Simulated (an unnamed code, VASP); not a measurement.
SnGe in VASP and in the unnamed code

The input INCAR:

```
PREC     = Accurate       # precision mode
ENCUT    = 520            # plane-wave cutoff, eV
EDIFF    = 1E-7           # SCF threshold, eV
ISMEAR   = -1             # smearing method
SIGMA    = 0.05           # smearing width, eV
LREAL    = F              # projectors in reciprocal space
LASPH    = T              # aspherical terms in the spheres
NELM     = 60             # most SCF steps
ALGO     = Normal         # electronic algorithm
ISIF     = 2              # what is computed and relaxed
LWAVE    = F              # write WAVECAR
LCHARG   = F              # write CHGCAR
GGA      = PE             # functional
NBANDS   = 21             # bands
```

Contents of KPOINTS:

```
regular mesh
0
Gamma
  8 8 8
```

POSCAR

```
SnGe
1.0
    0.0000000000      2.9392767464      2.9392767464
    2.9392767464      0.0000000000      2.9392767464
    2.9392767464      2.9392767464      0.0000000000
Sn Ge
1 1
Direct
    0.5000000000      0.5000000000      0.5000000000
    0.0000000000      0.0000000000      0.0000000000
```

input.yaml

```yaml
crystal:
  lattice:
    - [0.0, 2.9392767464, 2.9392767464]
    - [2.9392767464, 0.0, 2.9392767464]
    - [2.9392767464, 2.9392767464, 0.0]
  atoms:
    - { symbol: Sn, position: [0.5, 0.5, 0.5] }
    - { symbol: Ge, position: [0.0, 0.0, 0.0] }
hamiltonian:
  xc: pbe
  pseudopotentials: { kind: paw }
kpoints:
  mp_grid: { grid: [8, 8, 8] }
scf:
  occupations: { method: fermi_dirac, width: 0.05 }
output:
  forces: true
  stress: true
  eigenvalues: true
```

Change from the starting cell: volume scaled by 1.04.

Alike in both runs: task single point; functional PBE; k mesh 8 × 8 × 8; occupations fermi-dirac, width 0.05 eV; no spin polarisation.

|  | VASP | unnamed code |
| --- | --- | --- |
| version | VASP 6.6.1 | unnamed code |
| potentials or method | VASP PAW PBE potentials, release 64 (Sn_d, Ge_d) | unnamed-code PAW |
| plane-wave cutoff (eV) | 520 | 420 |
| valence electrons in the cell | 28 | 28 |

|  | VASP | unnamed code | unnamed code less VASP |
| --- | --- | --- | --- |
| gap on the k mesh at the Fermi level (eV) | none | none | - |
| pressure (GPa) | -2.1 | -2.1 | +0.03 |

A gap of «none» marks a metal or a gap that the smearing closes. The functional is the same, so the differences come from potentials, cutoffs and numerics.

Cost of the runs:

|  | VASP | unnamed code |
| --- | --- | --- |
| wall time | not given | 1.1 s |
| run on | 1 core | 1 thread |
| processor | AMD EPYC 9R45 (Zen 5) | Intel Xeon at 2.3 GHz |
| launch command | `mpirun -np 1 vasp_std > vasp.out` | `dft run input.yaml --threads 1 --pin off --max-ram 3584MiB --backend cpu --events-out ev --progress --plain --runs-dir out` |

Each time is that of a single run on a host shared with other jobs, which can slow it. A run may also have computed things that aren't shown. The unnamed code was a development build. These times show the scale of the cost.
